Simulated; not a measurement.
**Computed properties of La2Lu4O9 (B-type sites, C2/m)**

All numbers come from an electronic-structure code. No magnetic order and no zero-point or thermal motion; the cell was built from a prototype and may be hypothetical.

The cell is a 15-atom cell of La2Lu4O9 built on the B-type structure (relaxed group C2/m); cell and atoms were relaxed with r2SCAN. Space group C2/m (No. 12), monoclinic; conventional cell a = 14.422 Å, b = 3.466 Å, c = 8.680 Å, β = 101.4°, 14.18 Å³ an atom. La has 7 O at 2.34–2.60 Å; Lu has 6 O at 2.18–2.39 Å; Lu has 7 O at 2.21–2.77 Å; O has 3 Lu at 2.20–2.38 Å and 2 La at 2.60 Å; O has 4 Lu at 2.19–2.24 Å; O has 1 Lu at 2.21 Å and 3 La at 2.34–2.59 Å; O has 2 Lu at 2.18 Å and 2 La at 2.40–2.50 Å; O has 6 Lu at 2.39–2.77 Å.

```
La Lu O
1.0
     7.21061   -1.73290   -0.06130
     7.21061    1.73290   -0.06130
    -1.64493    0.00000    8.52313
La Lu O
2 4 9
Direct
  0.63367 0.63367 0.48645
  0.36633 0.36633 0.51355
  0.03015 0.03015 0.82623
  0.69146 0.69146 0.12963
  0.30854 0.30854 0.87037
  0.96985 0.96985 0.17377
  0.12396 0.12396 0.26088
  0.82529 0.82529 0.03505
  0.78389 0.78389 0.36566
  0.46894 0.46894 0.32659
  0.53106 0.53106 0.67341
  0.50000 0.50000 0.00000
  0.17471 0.17471 0.96495
  0.21611 0.21611 0.63434
  0.87604 0.87604 0.73912
```

Gaps on the r2SCAN cell, each the least over its mesh and the special points:
```tsv
level	k mesh	gap (eV)	kind	edges	least direct gap (eV)
PBE	8×8×4	3.22	indirect	Γ → Y₂	3.28
PBE+SOC	8×8×4	3.17	indirect	Γ → Y₂	3.22
r2SCAN	8×8×4	3.64	indirect	Γ → Y₂	3.71
HSE06	4×4×2	4.79	indirect	Γ → Y₂	4.92
PBE0	4×4×2	5.54	indirect	Γ → Y₂	5.65
```
PBE: smearing of 0.02 eV; the others have fixed occupations.
Wave cutoffs: 420 eV, 500 eV (r2SCAN).

The HSE06 gap is indirect, 4.79 eV (Γ to Y₂), below the direct gap of 4.92 eV at Γ. Spin-orbit coupling changes the PBE gap by -0.056 eV, to 3.17 eV.

r2SCAN covers 26 % of the step from PBE to HSE06. Spin-orbit coupling moves PBE's least or direct gap by up to 0.060 eV, so it is at the margin where a tenth of an eV counts. Among these functionals the gap stays indirect.

r2SCAN (ground state on 6×6×4): The clamped-ion dielectric constant comes out as a tensor with principal values 4.11, 4.27, 4.33. Born charges, averaged over directions: La +4.03, Lu +3.68 to +3.76, O -2.62 to -2.46 e. The program notes that the ground state's band table doesn't vouch for all the bands that the response reads.

Only the levels marked +SOC include spin-orbit coupling.

The meshes of the hybrids are coarse, so their gaps aren't converged to the digits shown.

Time and hardware: 8 timed runs behind this (inputs of 15 atoms) took 12 s to 5.3 min of wall time each (median 76 s), on one NVIDIA H100 GPU, with 2 threads of AMD EPYC 7R13 (Zen 3). Of these: PBE band structure, 12 s; r2SCAN single point, 23 s; r2SCAN relaxation, 66 s; PBE relaxation, 86 s; PBE0 single point, 1.9 min; HSE06 single point, 2 min. Each time covers all that its run computed. The hosts were shared, so the times are rough. The program was a development build.
